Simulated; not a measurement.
## Si started on a Sn site and Si started on a Sn site, 6.89 Å apart on the ideal sites in chalcopyrite ZnSnP2, 64 atoms, charge 0

All numbers come from an electronic-structure code (PAW, plane waves, no spin–orbit coupling) at the single k point (¼, ¼, ¼) without its symmetry partners. The atoms were relaxed with PBEsol in a fixed cell; other functionals are single points on those atoms unless said otherwise. The valence top and gap of the host come from its small cell on a dense mesh, with the band extrema sought between the mesh points, lined up by the mean potential, PBEsol gap 0.80 eV, HSE06 gap 1.72 eV.

Relaxed structure:

```
Zn Sn Si P
1.0
    11.24383   -0.00024   -0.00005
    -0.00024   11.24383   -0.00005
    -0.00005   -0.00005   11.28096
Zn Sn Si P
16 14 2 32
Cartesian
  0.0328 0.0087 0.0433
  11.2386 5.6175 11.2736
  5.5822 0.0064 0.0363
  5.6187 5.6303 11.2729
  0.0239 2.7661 2.8118
  0.0495 8.4618 2.8216
  5.5812 2.8109 2.8639
  5.5914 8.4377 2.8607
  2.8095 0.0041 8.4561
  2.8464 5.6253 8.4092
  8.4331 11.2338 8.4529
  8.3929 5.6186 8.3999
  2.8382 2.8172 5.5883
  2.8550 8.4376 5.5856
  8.3776 2.8426 5.6372
  8.4014 8.3876 5.6405
  0.0475 0.0237 5.6074
  0.0120 5.6288 5.6456
  5.5837 11.2416 5.6071
  2.8529 5.6287 2.8602
  8.4366 0.0090 2.8324
  8.4024 5.6482 2.8649
  2.8364 2.7868 0.0436
  2.8200 8.4772 0.0485
  8.4378 2.8210 0.0128
  8.4362 8.4398 0.0019
  0.0134 2.8197 8.4748
  0.0094 8.4448 8.4630
  5.6350 2.8575 8.4244
  5.6167 8.4035 8.4279
  5.6152 5.6174 5.6335
  2.8152 11.2400 2.8216
  1.4041 1.2858 1.5274
  1.2914 7.0122 1.4196
  6.8840 1.4201 1.4287
  6.8692 7.0433 1.4060
  1.5668 1.4372 7.0515
  1.5529 7.0596 7.0295
  7.1396 1.3966 7.0333
  7.0198 6.9015 6.9176
  4.3671 4.2296 1.4222
  4.2435 9.9501 1.5635
  9.9655 4.2205 1.4449
  9.9755 9.8442 1.4230
  4.0899 1.4064 4.1048
  4.3460 7.0431 4.3554
  9.8233 1.5649 4.2425
  9.8683 7.1852 4.2366
  1.3947 4.0824 4.2110
  1.5365 9.8190 4.1067
  6.8907 4.1993 4.3393
  7.0248 9.7022 4.2318
  4.2202 1.2910 9.8388
  4.1973 6.9126 9.8806
  9.8475 1.2641 9.8835
  9.8079 6.8829 9.8324
  4.1973 4.3105 6.8971
  4.0707 9.8320 7.0414
  9.7069 4.2044 7.0372
  9.7151 9.8260 7.0092
  1.4451 4.3436 9.8818
  1.4132 9.9843 9.8845
  7.0375 4.3637 9.8738
  7.0028 9.9619 9.8721
```

Chemical potentials μ are those of reference phases of the elements at zero temperature by the same functional (the usual solids, diamond for C, grey Sn, and the molecules H2, N2, O2, F2, Cl2, Br2 and S8).

```tsv
functional	E(defect) − E(host) − Σ nμ + q·E_VBM (eV)	monopole (eV)	alignment (eV)	formation energy at E_F = VBM (eV)	moment (μB)	wall time, shared host
PBEsol	-0.51	0.00	0.00	-0.51	0 (no spin)	17 s on NVIDIA H100 (relaxation)
HSE06	-0.77	0.00	0.00	-0.77	0 (no spin)	52 s on NVIDIA H100
```

HSE06 one-electron levels near the gap (the ten most localised at most), from the host's valence top:

```csv
level (eV),spin,filling,atoms sharing it,element of the atom with most weight
1.96,both,0.00,55.1,spread
```

All elements are taken at their own reference at once; growth conditions shift these energies, within the limits that competing phases set.

One k point and a cell of this size can leave errors of several tenths of an eV in such numbers.
